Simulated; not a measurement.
Level of theory: DFT PBE, scalar-relativistic, plane waves, PAW. Settings: cutoff 420 eV, Γ-centred meshes spaced at most about 0.3 Å⁻¹, and about 0.25 Å⁻¹ or finer for metals (2π included), Gaussian smearing. No spin polarisation in the final relaxations.

These are static total energies at zero pressure.

Two forms of GaB₂Sb₃ were relaxed alike.

1.

```yaml
crystal:
  lattice:
    - [5.89045, -3.40133, 0.00000]
    - [5.89045, 3.40133, 0.00000]
    - [0.00000, 0.00000, 6.44969]
  atoms:
    - { symbol: Ga, position: [0.33101, 0.66899, 0.00080] }
    - { symbol: Ga, position: [0.66899, 0.33101, 0.50079] }
    - { symbol: B, position: [0.67185, 0.98355, 0.99890] }
    - { symbol: B, position: [0.01645, 0.32815, 0.99890] }
    - { symbol: B, position: [0.98355, 0.67185, 0.49890] }
    - { symbol: B, position: [0.32815, 0.01645, 0.49890] }
    - { symbol: Sb, position: [0.28969, 0.71031, 0.40714] }
    - { symbol: Sb, position: [0.66050, 0.96961, 0.35948] }
    - { symbol: Sb, position: [0.03039, 0.33950, 0.35948] }
    - { symbol: Sb, position: [0.96961, 0.66050, 0.85948] }
    - { symbol: Sb, position: [0.33950, 0.03039, 0.85948] }
    - { symbol: Sb, position: [0.71031, 0.28969, 0.90714] }
```

2.

```yaml
crystal:
  lattice:
    - [3.92468, 0.00000, 0.00000]
    - [-1.96234, 3.39887, 0.00000]
    - [0.00000, 0.00000, 9.82308]
  atoms:
    - { symbol: Ga, position: [0.33333, 0.66667, 0.66207] }
    - { symbol: B, position: [0.00000, 0.00000, 0.01277] }
    - { symbol: B, position: [0.66667, 0.33333, 0.31857] }
    - { symbol: Sb, position: [0.00000, 0.00000, 0.77956] }
    - { symbol: Sb, position: [0.33333, 0.66667, 0.39184] }
    - { symbol: Sb, position: [0.66667, 0.33333, 0.08518] }
```

Problem. Which is lower in energy, and by how much?

Solution. Cell 1 is lower, by 81 meV/atom. Cell 1 has Ga and B ordered on wurtzite sites, space group Cmc2_1 (No. 36), 21.5 Å³/atom and a gap of 0.54 eV on its mesh; cell 2 has Ga and B ordered on zinc blende sites, space group P3m1 (No. 156), 21.8 Å³/atom and no gap. Even the lower one lies +0.26 eV/atom against the reference forms of the elements (uncorrected), so neither is stable at this level. In cell 1, around Ga lie 4 Sb at 2.64–2.65 Å; B has 4 Sb at 2.30–2.33 Å; Sb on a site of symmetry m has 2 B at 2.30 Å and 2 Ga at 2.64–2.65 Å; 1 more site not described. In cell 2, Ga has 4 Sb at 2.54–2.65 Å; B on its first site is surrounded by 4 Sb at 2.29–2.37 Å; around Sb on its first site lie 1 B at 2.29 Å and 3 Ga at 2.54 Å; 3 more sites not described. Both come from invented guesses.

Spin–orbit coupling, which can matter for Sb, is left out. Kohn–Sham gaps at this level usually fall short of measured ones. The missing spin–orbit coupling can work the other way here. The zero gap of P3m1 may come from the functional, which often closes small gaps, or the cell may be a true semimetal. Cells relaxed within their symmetry can be saddle points.

Of two of the runs behind this (PBE cell relaxation; inputs of 6 to 12 atoms), the shorter needed 2.1 min of wall time and the longer 5.2 min, on one thread of Intel Xeon Platinum 8488C (Sapphire Rapids). Launch command: `dft run input.yaml --threads 1 --pin off --max-ram 2560MiB --backend cpu --events-out ev --progress --plain --runs-dir out`. The hosts were shared, so the times are rough. The program was a development build.
